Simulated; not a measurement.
## Formation energy of zincblende-structured PdSb

Computed with an electronic-structure code (plane waves, PAW, 420 eV cutoff): PBEsol, scalar-relativistic, no spin polarisation, Γ-centred 10×10×10 mesh, 0.05 eV Gaussian smearing; PAW files: the program's generated set soft_2.

The start was a prototype's sites filled with these elements. The Crystallography Open Database lists the compound in space group P63/mmc, so this is a trial structure.

The structure is cubic, space group F-43m (No. 216). Conventional cell: a = 5.916 Å, b = 5.916 Å, c = 5.916 Å, α = 90.00°, β = 90.00°, γ = 90.00°. Around Pd (site symmetry -43m) lie 4 Sb at 2.56 Å. Sb (site symmetry -43m) has 4 Pd at 2.56 Å as nearest neighbours. (Shells end 15 % past the nearest neighbour.)

The elements were computed in their standard states with the same datasets, cutoff and functional. Absolute energies hang on the potentials; compare differences alone.

Energy of the relaxed cell (2 atoms, smearing extrapolated to zero): -13314.706 eV. Elements, in eV/atom: Pd -6906.649, Sb -6408.086.

What is the formation energy?

[-13314.706 − (1 × -6906.649 + 1 × -6408.086)] / 2 = 0.01 eV/atom, or 1 kJ per mole of atoms.

The value is for 0 K, without zero-point energy. A positive value means that this structure is unstable even against the elements at this level.

The calculation's cell holds 33 valence electrons, an odd number. Without magnetic order each band takes two, so one stays part-filled and the crystal must be a metal. (Only strong correlation, outside this picture, could make a Mott insulator of it.)

Spin–orbit coupling, which matters for such heavy elements, is left out. Spin polarisation wasn't tried.

Run time: the PBEsol single point behind this (2 atoms in its input) took 11 s of wall time on 4 threads (processor not recorded). Launch command: `dft run input.yaml --threads 4 --pin off --max-ram 4096MiB --backend cpu --events-out ev --progress --plain --runs-dir out`. The program was a development build.
